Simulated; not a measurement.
LaTiO$_{3}$ in the program, settings compared

Launch command:

```bash
dft run input.yaml --threads 1 --pin off --max-ram 2560MiB --backend cpu --events-out ev --progress --plain --runs-dir out
```

Input:

```yaml
crystal:
  lattice:
    - [3.927092, 0.0, 0.0]
    - [0.0, 3.927092, 0.0]
    - [0.0, 0.0, 3.927092]
  atoms:
    - { symbol: O, position: [0.5, 0.5, 0.0] }
    - { symbol: O, position: [0.0, 0.5, 0.5] }
    - { symbol: O, position: [0.5, 0.0, 0.5] }
    - { symbol: Ti, position: [0.5, 0.5, 0.5] }
    - { symbol: La, position: [0.0, 0.0, 0.0] }
  symmetry: { tolerance: 0.0003 }
kpoints:
  mp_grid: { grid: [5, 5, 5], shift: [0, 0, 0] }
magnetization:
  spin_polarized: false
scf:
  occupations: { method: fermi_dirac }
hamiltonian:
  pseudopotentials: { kind: paw }
  xc: r2scan
basis:
  ecutwfc: 500
output:
  forces: true
  stress: true
  eigenvalues: true
```

Origin of the cell: a known structure type with other elements, at an estimated volume, so it need not be a known compound.

The smearing width isn't typed, so it takes its default of 0.1 eV.

Output of this run (shortened):

```
Pseudopotentials: kind: paw
Pseudopotential: O, paw, valence charge 6, recommended cutoff 500 eV (meta_gga), O.paw
Pseudopotential: Ti, paw, valence charge 12, recommended cutoff 500 eV (meta_gga), Ti.paw
Pseudopotential: La, paw, valence charge 11, recommended cutoff 500 eV (meta_gga), La.paw
Functional definition: r2SCAN
  exchange = r2scan_x(k0 = k0, k1 = k1, a1 = a1)
  correlation = r2scan_c
Crystal: 5 atoms, lattice volume = 60.564 Å³
Basis set: ecut = 500 eV, 1551 PW (Γ), exchange–correlation on 120×120×120 points (64 copies of the dense FFT grid, shifted against one another)
Bands: 26, of which v1, the nominal top of the filled ones, is band 21 counted from 1 (20 counted from 0)
Symmetry: 48 space group operations
[… 11 lines left out …]
Initial density: superposition of atomic densities (neutral atoms: chi_scale 0, normalization atom), corrected by the library's trained network
Functional: x = r2scan, c = r2scan; τ floored in thin density (d = 2e-4 eV/Å³)
SCF iter   1: F=—  HF=-10484.271486 eV  Δρ=1.68e-2  dr2=2.24e-1  dr2_τ=2.42e-1
SCF iter   2: F=—  HF=-10484.408662 eV  Δρ=7.38e-3  dr2=4.06e-2  dr2_τ=3.91e-3
SCF iter   3: F=—  HF=-10484.400622 eV  Δρ=2.91e-3  dr2=3.28e-3  dr2_τ=3.92e-4
SCF iter   4: F=—  HF=-10484.400620 eV  Δρ=1.38e-3  dr2=1.35e-3  dr2_τ=1.10e-4
SCF iter   5: F=—  HF=-10484.400543 eV  Δρ=3.29e-4  dr2=6.53e-5  dr2_τ=4.46e-6
SCF iter   6: F=—  HF=-10484.400561 eV  Δρ=1.14e-4  dr2=7.06e-6  dr2_τ=3.79e-7
SCF iter   7: F=—  HF=-10484.400563 eV  Δρ=5.78e-5  dr2=2.70e-6  dr2_τ=1.78e-7
SCF iter   8: F=-10484.400562 eV  HF=-10484.400562 eV  Δρ=9.37e-6  dr2=7.00e-8  dr2_τ=5.36e-9
SCF 1 converged in 8 iterations: F = -10484.400562 eV  dr2 = 7.00e-8
SCF converged after 8 iterations
Free energy (F): -10484.400562 eV
Harris-Foulkes:  -10484.400562 eV  (|F-HF|=3.45e-8)
Internal energy: -10484.301183 eV  (E = F + TS)
E sigma→0 (E₀):  -10484.350872 eV
Entropy (-TS):   -0.099379 eV (-19.876 meV/atom)
Fermi energy:    15.548918 eV
--- Per-component energies (eV) ---
  E_band       = -125.579705
  E_kinetic    = 998.356952
  E_local      = -2051.694423  (includes V_loc(G=0)·N_el)
  E_nonlocal   = 243.806234
  E_hartree    = 808.060668
  E_xc         = -449.017284
  E_vxc        = -614.877867  (∫ρ·V_xc dr)
  E_paw        = -6975.527049  (= ΣΔE_a)
  E_vpaw       = -354.709245  (= ΣTr[D̂ρ^β])
  E_aug_tail   = 0.003072  (compensation charges beyond the density's cutoff)
  E_vtau       = 37.422566  (kinetic-family band-sum trace: ∫τ·v_τ [+ j·A + Jᵃ·Aᵃ] dr)
  E_ewald      = -3058.008586
  E_core_change = -0.280768  (= ΣΔE_core)
  E_smearing   = -0.099379  (= −TS)
  Σ components = -10484.400562   (vs F -10484.400562, Δ=0.00e0)
--- Forces (eV/Å), atoms counted from 1 ---
  atom   1  O      0.000000    -0.000000    -0.000000
  atom   2  O      0.000000     0.000000     0.000000
  atom   3  O      0.000000    -0.000000     0.000000
  atom   4  Ti     0.000000    -0.000000     0.000000
  atom   5  La    -0.000000     0.000000     0.000000
  max |Σ_I F_I| component: 0.0 eV/Å
--- Stress (GPa, compression-positive) ---
        1.315171      -0.000000       0.000000
       -0.000000       1.315171       0.000000
        0.000000       0.000000       1.315171
  P = ⅓ Tr σ = 1.3152 GPa (13.152 kbar)
```

The same input was run again with these changes:

1. `scf.occupations.method` fermi_dirac → tetrahedron_uncorrected
2. `scf.convergence.dr2_threshold` default → 1.0e-06
3. `scf.lower_state_search` default → light
4. `magnetization` { spin_polarized: false } → default; `crystal.atoms[0].spin` default → 2.0; `scf.max_iter` default → 50; typed moments: O1 2

```json
{"run": "base", "end": "converged", "SCF iterations": "8", "P (GPa)": "1.32", "max force component (eV/Å)": "0.000", "moment (μB)": "–", "ΔE(σ→0) (meV/atom)": "0"}
{"run": "1", "end": "converged", "SCF iterations": "9", "P (GPa)": "1.55", "max force component (eV/Å)": "0.000", "moment (μB)": "–", "ΔE(σ→0) (meV/atom)": "15.34"}
{"run": "2", "end": "converged", "SCF iterations": "8", "P (GPa)": "1.32", "max force component (eV/Å)": "0.000", "moment (μB)": "–", "ΔE(σ→0) (meV/atom)": "0.00"}
{"run": "3", "end": "converged", "SCF iterations": "8", "P (GPa)": "1.32", "max force component (eV/Å)": "0.000", "moment (μB)": "–", "ΔE(σ→0) (meV/atom)": "0.00"}
{"run": "4", "end": "input refused", "SCF iterations": "0", "P (GPa)": "–", "max force component (eV/Å)": "–", "moment (μB)": "–", "ΔE(σ→0) (meV/atom)": "–"}
```

Energies are compared only where functional, datasets, charge and starting cell are the same.

Caveats of the base run: no moments, though an odd count or open d shells may carry them; no spin-orbit coupling, though heavy elements are present; the k mesh is coarse if the cell is a metal.

Run 2: the SCF threshold is loose for forces.

The base run ran for 8.1 s on 1 thread of AMD EPYC 7R43 64-Core Processor (Zen 3), with other jobs on the host, peak memory 0.51 GiB, from the program's own first density.
